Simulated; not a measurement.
Theory: DFT PBE, scalar-relativistic, plane waves, PAW. All cells share a 420 eV cutoff and Γ-centred k meshes spaced at most about 0.3 Å⁻¹ (about 0.25 or finer for metals, 2π included). No spin polarisation.

Temperature and zero-point effects are left out.

Two relaxed structures of TiGe4:

A. Space group I4/mmm (No. 139), tetragonal, a = 3.622 Å, c = 14.705 Å. Around Ti lie 8 Ge at 2.85 Å; Ge on a site of symmetry 4mm has 1 Ge at 2.52 Å, 4 Ti at 2.85 Å and 4 Ge at 3.02 Å; Ge on a site of symmetry -4m2 has 4 Ge at 2.56 Å and 4 Ge at 3.02 Å.

B. Space group P-43m (No. 215), cubic, a = 4.785 Å. Ti has 4 Ge at 2.55 Å; Ge is surrounded by 1 Ti at 2.55 Å and 3 Ge at 2.61 Å.

**Question.** Which is lower in energy, and by how much?

**Answer.** A is lower, by 243 meV/atom. A has space group I4/mmm (No. 139), 19.3 Å³/atom and no gap on its mesh; B has space group P-43m (No. 215), 21.9 Å³/atom and no gap. Counting Ge atoms around Ti (those within 1.25 times the shortest such distance or 1.15 times the sum of covalent radii, 1.27 where that leaves under three), A has Ti 8 and B has Ti 4. A holds Ge–Ge nets (shortest 2.52 Å); B holds Ge–Ge units of three or more atoms (shortest 2.61 Å). The denser one is the lower, and pressure would at first widen the difference. Even the lower one lies +0.21 eV/atom against the reference forms of the elements (uncorrected), so neither is stable at this level. Both come from invented guesses. The lowest form computed isn't among them: it has space group Im-3m (No. 229), 20.3 Å³/atom and lies 287 meV/atom below the best shown.

Cells relaxed within their symmetry can be saddle points. Some structure types and database cells were kept out of the candidates from the start, so a known form may be missing.
